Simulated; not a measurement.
# GaAs: the cost of one run

Program: an electronic-structure code. Level of theory: DFT PBE, scalar-relativistic, plane waves, PAW. These are calculated values, not measurements.

29 further runs of the same task are left out: 29 set aside as unsound or not needed. Runs told in other sessions of the task aren't counted.

### 1 Starting point

The structure is trigonal, space group P3m1 (No. 156). Conventional cell: a = 3.857 Å, b = 3.857 Å, c = 28.000 Å, α = 90.00°, β = 90.00°, γ = 120.00°. Ga (site symmetry 3m) has 3 As at 2.39 Å in its first shell of neighbours. As (site symmetry 3m) has 3 Ga at 2.39 Å in its first shell of neighbours.

As a file:

```cif
data_structure
_symmetry_space_group_name_H-M 'P 1'
_symmetry_Int_Tables_number 1
_cell_length_a 3.8570
_cell_length_b 3.8570
_cell_length_c 28.0000
_cell_angle_alpha 90.000
_cell_angle_beta 90.000
_cell_angle_gamma 120.000
_cell_volume 360.73
loop_
_atom_site_label
_atom_site_type_symbol
_atom_site_fract_x
_atom_site_fract_y
_atom_site_fract_z
_atom_site_occupancy
Ga1 Ga 0.33333 0.66667 0.51530 1
As1 As 0.66667 0.33333 0.48470 1
```

This is the geometry of the first run shown, built on a cell relaxed beforehand with the same method.

### 2 The scan

Atoms count from 1 in the order of the input.

The lattice constant and the buckling of a sheet are varied, nothing relaxed.

First coordinate, lattice constant a of the sheet (both vectors scaled alike): 8 values from 3.792 to 4.248 Å. Second coordinate, buckling: height of Ga1 above As2: 8 values from 0.000 to 1.000 Å.

Nothing else is relaxed. Points are written as (first, second).

### 3 Grid point (3.857 Å, 0.857 Å)

Along c the cell is not periodic, so the sheet has no images above or below.

The input, input.yaml:

```yaml
crystal:
  lattice:
    - [3.857, 0.0, 0.0]
    - [-1.9285, 3.3402599824, 0.0]
    - [0.0, 0.0, 28.0]
  atoms:
    - { symbol: Ga, position: [0.3333333333, 0.6666666667, 0.5153035714] }
    - { symbol: As, position: [0.6666666667, 0.3333333333, 0.4846964286] }
  periodic: [true, true, false]
basis:
  ecutwfc: 420
kpoints:
  mp_grid: { grid: [9, 9, 1] }
hamiltonian:
  xc: pbe
  pseudopotentials: { kind: paw, paw: { folder: soft_1 } }
scf:
  occupations: { method: gaussian, width: 0.02 }
output:
  forces: true
  stress: true
  eigenvalues: true
```

Launch:

```console
dft run input.yaml --threads 1 --pin off --max-ram 3072MiB --backend cpu --events-out ev --progress --plain --runs-dir out
```

**Question.** How long does this run take on 1 thread of Arm Neoverse N1, shared host, and how much memory does it need?

About 15 s, with a peak of 0.46 GiB.
